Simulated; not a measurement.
**A decomposition energy, worked out: Pd3PtS8**

Method: DFT PBE, scalar-relativistic, plane waves, PAW. All cells share a 420 eV cutoff and Γ-centred k meshes spaced at most about 0.3 Å⁻¹ (2π included). No spin polarisation.

The zero of energy is the elements' standard structures at the same level; no fitted shifts are applied.

Temperature and zero-point effects are left out. Weakly bound directions are ill-defined at this level, which has no dispersion term (Pd3PtS8 P-3m1, PdS2 Pbca, PtS2 P-3m1). Spin–orbit coupling, which can matter for Pt, is left out. The reference form of S is held partly by dispersion forces, which this level lacks.

A trial structure of Pd3PtS8 (reached from: Pd and Pt ordered on cadmium iodide sites; relaxed: space group P-3m1 (No. 164), a = 3.562 Å, c = 25.019 Å) has a formation energy of -0.230 eV/atom. At its composition the lowest mixture among the elements and 9 reference phases computed alike (others may be missing) consists of these:

```
       phase             source  ΔE_f (eV/atom)
 PdS2 (Pbca)  Materials Project          -0.289
PtS2 (P-3m1)                COD          -0.374
```

Question: Write the balanced decomposition and find its energy per atom, per formula unit and per mole of formula units.

Answer: Balancing Pd, Pt and S gives Pd3PtS8 → 3 PdS2 + PtS2. The left side holds 12 atoms, and the products take 9/12 (PdS2) and 3/12 (PtS2) of them. The mixture therefore lies at 9/12 × (-0.289) + 3/12 × (-0.374) = -0.310 eV/atom. The reaction energy is -0.310 − (-0.230) = -0.080 eV/atom. Times 12 atoms that is -0.960 eV per Pd3PtS8, and times 96.485 it is -93 kJ per mole of Pd3PtS8. Decomposition is downhill, so the trial structure is unstable against this mixture.
